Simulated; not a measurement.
**KAgBr₂ (ordering on rocksalt) under strain**

An ordered 4-atom cell of KAgBr₂ on the rocksalt lattice (R-3m), relaxed with r2SCAN. The symmetry is R-3m (No. 166, trigonal); a = 4.371 Å, c = 21.208 Å in the conventional setting, 29.25 Å³ an atom. Around K lie 6 Br at 3.24 Å; around Ag lie 6 Br at 2.94 Å; around Br lie 3 Ag at 2.94 Å and 3 K at 3.24 Å.

The axes x, y and z are those of this cell:
```
CELL_PARAMETERS angstrom
2.18561 1.26186 7.06935
-2.18561 1.26186 7.06935
0.00000 -2.52373 7.06935
ATOMIC_POSITIONS crystal
K 0.00000 0.00000 0.00000
Ag 0.50000 0.50000 0.50000
Br 0.23773 0.23773 0.23773
Br 0.76227 0.76227 0.76227
```

Unstrained: The PBE gap is indirect, 2.247 eV (T to Γ), below the direct gap of 2.373 eV at Γ. r2SCAN gives an indirect gap of 2.828 eV, from T to Γ; the least direct gap is 2.947 eV at Γ. Meshes: PBE 8×8×8, r2SCAN 8×8×8. Strains are changes of length per length. After each strain the atoms were relaxed again with r2SCAN within the symmetry that the strain leaves, so tilts or polar shifts that break it weren't tested; points keep the names that they have in the unstrained zone. All values are calculated for a non-magnetic cell, which may be hypothetical.

Changes of the least gap in eV (an overlap counts as a negative gap):
```json
{"strain": "biaxial -2.74 % in x and y, z held", "volume change (%)": "-5.4", "space group": "R-3m", "PBE": "+0.070", "r2SCAN": "+0.082", "energy rise, r2SCAN (meV/atom)": "9.2"}
```

Biaxial -2.74 % in x and y, z held. r2SCAN: the gap goes from 2.828 to 2.910 eV (+0.082 eV). Stress change with r2SCAN, compression positive: xx +1.94, yy +1.94, zz +1.43 GPa.

The runs are scalar-relativistic, without spin-orbit coupling.

Wall-clock times with 4 atoms in the input: PBE single point, 5.8 s on 4 threads; PBE band structure, 19 s on 2 threads; r2SCAN single point (2 runs), 15 to 31 s each on 2 to 4 threads; PBE relaxation, 49 s on 2 threads; r2SCAN relaxation, 72 s on 2 threads. They ran on Arm Neoverse N1 or Intel Xeon at 2.5 GHz (Skylake/Cascade Lake). Each time covers all that its run computed. The hosts were shared, so the times are rough. The program was a development build.
